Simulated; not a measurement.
Level of theory: DFT PBE, scalar-relativistic, plane waves, PAW. Cutoff 420 eV, Γ-centred meshes of about 0.25 Å⁻¹ or finer for metals and 0.3 Å⁻¹ for insulators (2π included), Gaussian smearing. Collinear spin where magnetic atoms keep a moment.

Structures of ZrMn₂N₂, relaxed with PBE:

A. (ferromagnetic moments up to 1.0 μB)

```cif
data_structure
_symmetry_space_group_name_H-M 'P-3m1'
_symmetry_Int_Tables_number 164
_cell_length_a 3.0198
_cell_length_b 3.0198
_cell_length_c 6.6536
_cell_angle_alpha 90.000
_cell_angle_beta 90.000
_cell_angle_gamma 120.000
_cell_volume 52.55
loop_
_atom_site_label
_atom_site_type_symbol
_atom_site_symmetry_multiplicity
_atom_site_Wyckoff_symbol
_atom_site_fract_x
_atom_site_fract_y
_atom_site_fract_z
_atom_site_occupancy
Zr1 Zr 1 a 0.00000 0.00000 0.00000 1
Mn1 Mn 2 d 0.33333 0.66667 0.65188 1
N1 N 2 d 0.33333 0.66667 0.21835 1
```

B. (no moments)

```cif
data_structure
_symmetry_space_group_name_H-M 'P6/mmm'
_symmetry_Int_Tables_number 191
_cell_length_a 4.2507
_cell_length_b 4.2507
_cell_length_c 3.5361
_cell_angle_alpha 90.000
_cell_angle_beta 90.000
_cell_angle_gamma 120.000
_cell_volume 55.33
loop_
_atom_site_label
_atom_site_type_symbol
_atom_site_symmetry_multiplicity
_atom_site_Wyckoff_symbol
_atom_site_fract_x
_atom_site_fract_y
_atom_site_fract_z
_atom_site_occupancy
Zr1 Zr 1 b 0.00000 0.00000 0.50000 1
Mn1 Mn 2 c 0.33333 0.66667 0.00000 1
N1 N 2 d 0.33333 0.66667 0.50000 1
```

With PBE the energies per atom relative to A are: B +120 meV.

Question: Does r2SCAN, as single points on these cells at 500 eV, keep the order?

Answer: The order stays A < B.

| cell | group | coarse PBE screen (meV/atom, to 10) | PBE, fine mesh (meV/atom) | r2SCAN at the PBE cell (meV/atom) | r2SCAN pressure (GPa) | gap PBE (eV) | gap r2SCAN (eV) |
| --- | --- | --- | --- | --- | --- | --- | --- |
| A | P-3m1 | 0 | 0 | 0 | 10.6 | 0.00 | 0.00 |
| B | P6/mmm | 140 | 120 | 233 | -4.2 | 0.00 | 0.00 |

Energies count from A, gaps are read on the mesh, and pressure is positive in compression.

Trial moments fell under 0.15 μB along the way in P6/mmm; another start might hold them. Cells relaxed within their symmetry can be saddle points.

Wall times, where recorded: PBE cell relaxation (3 runs, 5 atoms), 71 s to 8 min each on one thread; PBE phonon run, 7.2 min on 3 threads; r2SCAN single point (2 runs, 5 atoms), 59 s to 14 min each on one thread. They ran on Arm Neoverse N1. Launch command of the longest: `dft run input.yaml --threads 1 --pin off --max-ram 2560MiB --backend cpu --events-out ev --progress --plain --runs-dir out`. Each time covers all that its run computed. The hosts were shared with other jobs. The program was a development build.
